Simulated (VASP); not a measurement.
# CoSi2 in VASP: relaxation of the atoms with PBE

Aim: the relaxation of the atoms of CoSi2 with PBE.

Everything below comes from runs of VASP 6.6.1. Logs are shortened: lines on timing, memory, paths and dates and some standing lists are left out, and cuts for length are marked.

## Step 1: The slab as given

The cell holds a slab with vacuum, 6 atoms: a = 3.867 Å, b = 3.867 Å, c = 29.830 Å, α = 90.00°, β = 90.00°, γ = 120.00°.

The cell was built by a generator and needn't be a form met in nature.

## Step 2: Relaxation of the atoms, PBE

INCAR reads:

```
PREC     = Accurate       # precision mode
ENCUT    = 520            # plane-wave cutoff, eV
EDIFF    = 1E-6           # SCF threshold, eV
ISMEAR   = 1              # smearing method
SIGMA    = 0.1            # smearing width, eV
LREAL    = False          # projectors in reciprocal space
LASPH    = True           # aspherical terms in the spheres
NELM     = 120            # most SCF steps
ALGO     = Normal         # electronic algorithm
ISIF     = 2              # what is computed and relaxed
LWAVE    = False          # write WAVECAR
LCHARG   = False          # write CHGCAR
LDIPOL   = True         
IDIPOL   = 3            
DIPOL    = 0.5 0.5 0.500
GGA      = PE             # functional
IBRION   = 2              # ionic algorithm
NSW      = 90             # ionic steps
EDIFFG   = -0.02          # ionic threshold
KPAR     = 2
```

KPOINTS reads:

```
Automatic mesh
0
Gamma
  10 10 1
```

POSCAR reads:

```
CoSi2
1.0
    3.8668983000      0.0000000000      0.0000000000
   -1.9334491000      3.3488322000      0.0000000000
    0.0000000000      0.0000000000     29.8297357100
Si Co
4 2
Direct
    0.0000000000      1.0000000000      0.4242612500
    0.3333340000      0.6666660000      0.4747537500
    0.6666670000      0.3333330000      0.5252462500
    0.0000000000      1.0000000000      0.5757387500
    0.6666670000      0.3333330000      0.4495075000
    0.3333340000      0.6666660000      0.5504925000
```

Potentials or basis: VASP PAW PBE potentials, release 64 (Si, Co).

Run with:

```bash
$ cat potpaw_PBE.64/Si/POTCAR potpaw_PBE.64/Co/POTCAR > POTCAR
$ mpirun -np 2 vasp_std > vasp.out
```

OUTCAR:

```text
PREC = Accurate
   ENCUT = 520
   EDIFF = 1E-6
   ISMEAR = 1
   LREAL = False
   LASPH = True
   NELM = 120
   ISIF = 2
   GGA = PE
   IBRION = 2
   NSW = 90
   EDIFFG = -0.02

 ion  position               nearest neighbor table
   1  0.000  0.000  0.424-   5 2.36   5 2.36   5 2.36   2 2.69   2 2.69   2 2.69
   2  0.333  0.667  0.475-   6 2.26   5 2.36   5 2.36   5 2.36   3 2.69   1 2.69   1 2.69   3 2.69
                             3 2.69   1 2.69
   3  0.667  0.333  0.525-   5 2.26   6 2.36   6 2.36   6 2.36   4 2.69   2 2.69   4 2.69   2 2.69
                             4 2.69   2 2.69
   4  0.000  0.000  0.576-   6 2.36   6 2.36   6 2.36   3 2.69   3 2.69   3 2.69
   5  0.667  0.333  0.450-   3 2.26   2 2.36   1 2.36   2 2.36   1 2.36   2 2.36   1 2.36
   6  0.333  0.667  0.550-   2 2.26   3 2.36   4 2.36   4 2.36   3 2.36   3 2.36   4 2.36

  LATTYP: Found a hexagonal cell.
 ALAT       =     3.8668983000
 C/A-ratio  =     7.7141247056

  Lattice vectors:

 A1 = (   3.8668983000,   0.0000000000,   0.0000000000)
 A2 = (  -1.9334491000,   3.3488322000,   0.0000000000)
 A3 = (   0.0000000000,   0.0000000000,  29.8297357100)

Analysis of symmetry for initial positions (statically):
=====================================================================
 Subroutine PRICEL returns:
 Original cell was already a primitive cell.

 Routine SETGRP: Setting up the symmetry group for a
 hexagonal supercell.

 Subroutine GETGRP returns: Found 12 space group operations
 (whereof 12 operations were pure point group operations)
 out of a pool of 24 trial point group operations.

The static configuration has the point symmetry D_3d.

Analysis of symmetry for dynamics (positions and initial velocities):
=====================================================================
 Subroutine PRICEL returns:
 Original cell was already a primitive cell.

 Routine SETGRP: Setting up the symmetry group for a
 hexagonal supercell.

 Subroutine GETGRP returns: Found 12 space group operations
 (whereof 12 operations were pure point group operations)
 out of a pool of 24 trial point group operations.

The dynamic configuration has the point symmetry D_3d.

 Subroutine INISYM returns: Found 12 space group operations
 (whereof 12 operations are pure point group operations),
[... 129 lines left out ...]
 maximum number of plane-waves:     10449
 NGX is ok and might be reduce to    30
   NGX = 15   NGY = 15   NGZ =111

--------------------------------------- Ionic step        1  -------------------------------------------

 number of electron      33.9999996 magnetization

 Free energy of the ion-electron system (eV)
  ---------------------------------------------------
  ext. energy  EPLUGINS =         0.00000000
  ---------------------------------------------------
  free energy    TOTEN  =       -36.21690301 eV

  energy without entropy =      -36.21932239  energy(sigma->0) =      -36.21770947

------------------------ aborting loop because EDIFF is reached ----------------------------------------

  FORCE on cell =-STRESS in cart. coord.  units (eV):
  Direction    XX          YY          ZZ          XY          YZ          ZX
  --------------------------------------------------------------------------------------
  -------------------------------------------------------------------------------------
  Total       -5.6236451     -5.6236452     -0.1615797     -0.0000001     -0.0000000      0.0000000
  in kB      -23.3250693    -23.3250698     -0.6701806     -0.0000003     -0.0000000      0.0000000
  external PRESSURE =     -15.7734399 kB  Pullay stress =       0.0000000 kB
[... 227 lines left out ...]
--------------------------------------- Ionic step        7  -------------------------------------------

 number of electron      33.9999986 magnetization

 dipolmoment           0.000000      0.000000     -0.000000 electrons x Angstroem

------------------------ aborting loop because EDIFF is reached ----------------------------------------

  FORCE on cell =-STRESS in cart. coord.  units (eV):
  Direction    XX          YY          ZZ          XY          YZ          ZX
  --------------------------------------------------------------------------------------
  -------------------------------------------------------------------------------------
  Total       -4.3400885     -4.3400886     -0.0151149     -0.0000001      0.0000000      0.0000000
  in kB      -18.0012899    -18.0012903     -0.0626917     -0.0000003      0.0000000      0.0000000
  external PRESSURE =     -12.0217573 kB  Pullay stress =       0.0000000 kB
[... 27 lines left out ...]
--------------------------------------- Ionic step        8  -------------------------------------------

 number of electron      33.9999987 magnetization

 dipolmoment           0.000000      0.000000      0.000000 electrons x Angstroem

 Free energy of the ion-electron system (eV)
  ---------------------------------------------------
  ext. energy  EPLUGINS =         0.00000000
  ---------------------------------------------------
  free energy    TOTEN  =       -36.30478630 eV

  energy without entropy =      -36.30301763  energy(sigma->0) =      -36.30419674

 E-fermi :  -2.0823     XC(G=0):  -2.9895

 val. band max:       -2.1268477617   @ k =   0.1000   0.1000   0.0000
 cond. band min:      -2.0470555026   @ k =   0.3000   0.2000   0.0000
 fundamental gap:      0.0797922590
 Fermi energy:        -2.0822632283

 k-point     1 :       0.0000    0.0000    0.0000
  band No.  band energies     occupation
      1     -14.3802      2.00000
      2     -12.3818      2.00000
      3      -8.7838      2.00000
      4      -5.8256      2.00000
      5      -5.8256      2.00000
      6      -5.5940      2.00000
[... 325 lines left out ...]
     20      -0.8310     -0.00000
     21       1.6217      0.00000

------------------------ aborting loop because EDIFF is reached ----------------------------------------

 vacuum level on the upper side and lower side of the slab       (xc-potential included)        -0.166        -0.166

  FORCE on cell =-STRESS in cart. coord.  units (eV):
  Direction    XX          YY          ZZ          XY          YZ          ZX
  --------------------------------------------------------------------------------------
  -------------------------------------------------------------------------------------
  Total       -4.2920935     -4.2920936      0.0379088     -0.0000001      0.0000000     -0.0000000
  in kB      -17.8022221    -17.8022225      0.1572335     -0.0000003      0.0000000     -0.0000000
  external PRESSURE =     -11.8157371 kB  Pullay stress =       0.0000000 kB
[... 21 lines left out ...]
  FREE ENERGIE OF THE ION-ELECTRON SYSTEM (eV)
  ---------------------------------------------------
  free  energy   TOTEN  =       -36.3047863009 eV

  energy  without entropy=      -36.3030176308  energy(sigma->0) =      -36.30419674

 reached required accuracy - stopping structural energy minimisation

 vacuum level on the upper side and lower side of the slab         2.871         2.871
```

Wall time 8.9 min (2 MPI ranks of Intel Xeon Platinum 8259CL at 2.50GHz (Skylake/Cascade Lake), shared host); peak memory 0.56 GiB.

What came out:

```yaml
Free_energy: -36.3048 eV
Energy_gained_by_relaxing: 14.6 meV/atom
Ionic_steps: 8
Largest_force_after_relaxing: 0.012 eV/Å
Band_gap_on_the_k_mesh: none (metal or under the smearing width)
```

Forces on the atoms (eV/Å):
```
Si   0.000  0.000  0.002
Si   0.000  0.000 -0.012
Si   0.000  0.000  0.012
Si   0.000  0.000 -0.002
Co   0.000  0.000 -0.010
Co   0.000  0.000  0.010
```

The path:
```tsv
step	energy change (eV)	largest force (eV/Å)	pressure (GPa)
1	0.0000	0.7579	-1.58
2	-0.0681	0.3019	-1.63
3	-0.0713	0.2042	-1.60
4	-0.0776	0.1604	-1.54
5	-0.0868	0.0643	-1.29
6	-0.0872	0.0616	-1.22
7	-0.0879	0.0205	-1.20
8	-0.0879	0.0117	-1.18
```

Final structure:
```
Si Co
1.0
     3.86690    0.00000    0.00000
    -1.93345    3.34883    0.00000
     0.00000    0.00000   29.82974
Si Co
4 2
Direct
  0.00000 0.00000 0.42757
  0.33333 0.66667 0.47429
  0.66667 0.33333 0.52571
  0.00000 0.00000 0.57243
  0.66667 0.33333 0.44880
  0.33333 0.66667 0.55120
```

Levels at points of the mesh, in eV from the Fermi level:
```
           k point  band 14  band 15  band 16  band 17  band 18  band 19  band 20  band 21
(0.00, 0.00, 0.00)    -0.89     0.76     0.76     1.96     2.35     2.42     2.51     2.51
(0.50, 0.00, 0.00)    -1.36    -1.26    -1.05    -0.79    -0.11     1.16     1.70     2.34
```
